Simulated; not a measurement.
An input:

```yaml
crystal:
  lattice:
    - [2.3133862599, 0.0, 0.0]
    - [-1.15669313, 2.0034512698, 0.0]
    - [0.0, 0.0, 7.3645936134]
  atoms:
    - { symbol: Be, position: [0.0, 1.0, 1.0] }
    - { symbol: Be, position: [0.0, 0.0, 0.5] }
    - { symbol: Be, position: [0.3333333333, 0.6666666667, 0.25] }
    - { symbol: Be, position: [0.6666666667, 0.3333333333, 0.75] }
hamiltonian:
  xc: pbe
  pseudopotentials:
    kind: paw
    paw:
      Be: "pseudopotentials/Be.paw"
basis:
  ecutwfc: 420
  fft_grid_basis: typed
kpoints:
  mp_grid: { grid: [18, 18, 5], shift: [0, 0, 0] }
magnetization:
  spin_polarized: false
scf:
  occupations: { method: fermi_dirac, width: 0.1 }
  lower_state_search: "off"
output:
  stress: true
```

Output

```
Engine: dft, x86_64-unknown-linux-gnu
Pseudopotentials: kind: paw
Pseudopotential: Be, paw, valence charge 2, recommended cutoff 420 eV (normal) 
Functional definition: PBE
  parameter kappa = 0.804
  parameter beta = 0.06672455060314922
  exchange = pbe_x(kappa = kappa, mu = beta*pi^2/3)
  correlation = pbe_c(beta = beta)
Crystal: 4 atoms, lattice volume = 34.133 Å³
Basis set: ecut = 420 eV, 649 PW (Γ)
Bands: 8, of which v1, the nominal top of the filled ones, is band 4 counted from 1 (3 counted from 0)
Symmetry: 24 space group operations
Space group: P63/mmc (ITA 194), of the structure as read, at distance tolerance 3.2e-5 Å
k-points: 111 of 1620
Non-local potential: Be, projectors of the file, l = 0: 2, l = 1: 2, l = 2: 1
PAW form: soft (Blöchl's): semilocal exchange-correlation on the pseudo side does not see the compensation charge
PAW one-centre angular grid: Be, 110 points (default); XC on 64 Gauss nodes
Initial density: superposition of atomic densities (neutral atoms: chi_scale 0, normalization atom), corrected by the library's trained network
Initial wavefunctions: pseudopotential atomic-orbital guess
Functional: x = pbe(κ = 0.804, μ = 0.2195149727645171), c = pbe(β = 0.06672455060314922)
SCF iter   1: F=—  HF=-370.861811 eV  |F-HF|=—  |Δ(HF+E_count)|=         —  Δρ=1.57e-3  dr2=1.02e-3  ethr=1.77e-3  ⟨swp⟩=5.2  Hψ=6537  notcnv=0
SCF iter   2: F=—  HF=-370.861613 eV  |F-HF|=—  |Δ(HF+E_count)|=   1.98e-4  Δρ=9.45e-4  dr2=3.59e-4  ethr=1.28e-5  ⟨swp⟩=1.1  Hψ=1796  notcnv=0
SCF iter   3: F=—  HF=-370.861514 eV  |F-HF|=—  |Δ(HF+E_count)|=   9.95e-5  Δρ=4.45e-5  dr2=8.76e-7  ethr=4.49e-6  ⟨swp⟩=2.1  Hψ=1211  notcnv=0
SCF iter   4: F=—  HF=-370.861513 eV  |F-HF|=—  |Δ(HF+E_count)|=   4.71e-7  Δρ=1.25e-5  dr2=1.42e-7  ethr=1.10e-8  ⟨swp⟩=2.0  Hψ=1252  notcnv=0
iter 5 did not close the SCF: its close was put off for the readings that it lacked (scf_convergence_deferred on its scf_iter line)
SCF iter   5: F=-370.861513 eV  HF=-370.861513 eV  |F-HF|=1.58e-9  |Δ(HF+E_count)|=   6.25e-8  Δρ=1.54e-6  dr2=1.81e-9  ethr=1.78e-9  ⟨swp⟩=2.0  Hψ=1215  notcnv=0
SCF iter   6: F=-370.861513 eV  HF=-370.861513 eV  |F-HF|=7.67e-12  |Δ(HF+E_count)|=  7.90e-10  Δρ=1.35e-7  dr2=1.03e-11  ethr=2.26e-11  ⟨swp⟩=1.2  Hψ=2607  notcnv=0
SCF 1 converged in 6 iterations: F = -370.861513 eV  dr2 = 1.03e-11
SCF converged after 6 iterations
Free energy (F): -370.861513 eV
Harris-Foulkes:  -370.861513 eV  (|F-HF|=7.67e-12)
Internal energy: -370.850397 eV  (E = F + TS)
E sigma→0 (E₀):  -370.855955 eV
Entropy (-TS):   -0.011116 eV (-2.779 meV/atom)
Fermi energy:    7.645385 eV
--- Per-component energies (eV) ---
  E_band       = 20.936056
  E_kinetic    = 80.395944
  E_local      = 10.172467  (includes V_loc(G=0)·N_el)
  E_nonlocal   = 16.989805
  E_hartree    = 0.120066
  E_xc         = -77.719661
  E_vxc        = -81.402270  (∫ρ·V_xc dr)
  E_paw        = -238.006891  (= ΣΔE_a)
  E_vpaw       = -5.460019  (= ΣTr[D̂ρ^β])
  E_aug_tail   = -0.000003  (compensation charges beyond the density's cutoff)
  E_ewald      = -162.802124
  E_smearing   = -0.011116  (= −TS)
  E_closure    = 0.000000  (closes the sum)
  Σ components = -370.861513   (vs F -370.861513, Δ=0.00e0)
--- Stress (GPa, compression-positive) ---
       -8.264607       0.000000       0.000000
        0.000000      -8.264607       0.000000
        0.000000       0.000000      -8.384298
  P = ⅓ Tr σ = -8.3045 GPa (-83.045 kbar)
```

Time and hardware: the PBE equation of state behind this (4 atoms in its input) needed 2.4 s of wall time on one thread (processor not recorded). The program was a development build.
